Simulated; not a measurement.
WTe₂ as a 2H monolayer, relaxed with r2SCAN: 3 runs in a PAW code, each a calculation of independent-particle optics. The sheet's in-plane cell has a = 3.560 Å, b = 3.560 Å (γ = 120.0°), and its outermost atoms lie 3.59 Å apart along the normal. W has 6 Te at 2.73 Å; Te has 3 W at 2.73 Å. (Simulation; spin polarisation is off.)

```
W Te
1.0
     3.56037    0.00000    0.00000
    -1.78019    3.08337    0.00000
     0.00000    0.00000   31.69871
W Te
1 2
Direct
  0.33333 0.66667 0.28392
  0.66667 0.33333 0.34048
  0.66667 0.33333 0.22737
```
Two periodic directions, a and b.

On meshes this coarse, single peaks can be features of the mesh. No local fields, no excitons; the zone sum runs over the cells of the mesh, and ε∞ includes the bands left out of the spectrum. Up to four peaks are listed, those above 15 % of the tallest and inside the complete range; the four can differ from row to row.

| functional | k mesh | broadening (eV) | scissors (eV) | range (eV) | direct gap on the mesh before scissors (eV) | ε∞ xx | ε∞ yy | ε∞ zz | complete up to (eV) | tallest peaks of mean ε₂ (eV) |
| --- | --- | --- | --- | --- | --- | --- | --- | --- | --- | --- |
| r2SCAN | 6×6×1 | 0.1 | 0.00 | 0–12 | 1.11 | 4.64 | 4.64 | 2.75 | 12.0 | 2.20 3.45 4.05 4.30 |
| PBE | 6×6×1 | 0.1 | 0.40 (to HSE06) | 0–12 | 1.02 | 4.53 | 4.53 | 2.78 | 12.0 | 2.45 3.55 4.15 4.40 |

Question: Estimate from these rows what the further settings give.
```json
{"functional": "PBE", "k mesh": "6×6×1", "broadening (eV)": "0.1", "scissors (eV)": "0.00", "range (eV)": "0–12"}
```

Answer:
```json
{"functional": "PBE", "k mesh": "6×6×1", "broadening (eV)": "0.1", "scissors (eV)": "0.00", "range (eV)": "0–12", "direct gap on the mesh before scissors (eV)": "1.02", "ε∞ xx": "5.04", "ε∞ yy": "5.04", "ε∞ zz": "2.91", "complete up to (eV)": "12.0", "tallest peaks of mean ε₂ (eV)": "2.05 3.15 3.75 4.00"}
```

A sheet's ε refers to the whole height of the cell: ε − 1 falls as one over that height, zz lacks the depolarisation, and means are over the plane.

No spin-orbit coupling is included; it can move band edges with weight on the heavy atoms by tenths of an eV.

Timing: 3 timed runs behind this (inputs of 3 atoms) took 25 to 48 s of wall time each, on 4 threads of Arm Neoverse V1. Launch command: `dft run input.yaml --threads 4 --pin off --max-ram 5529MiB --backend cpu --events-out ev --progress --plain --runs-dir out`. The hosts were shared, so the times are rough. The program was a development build.
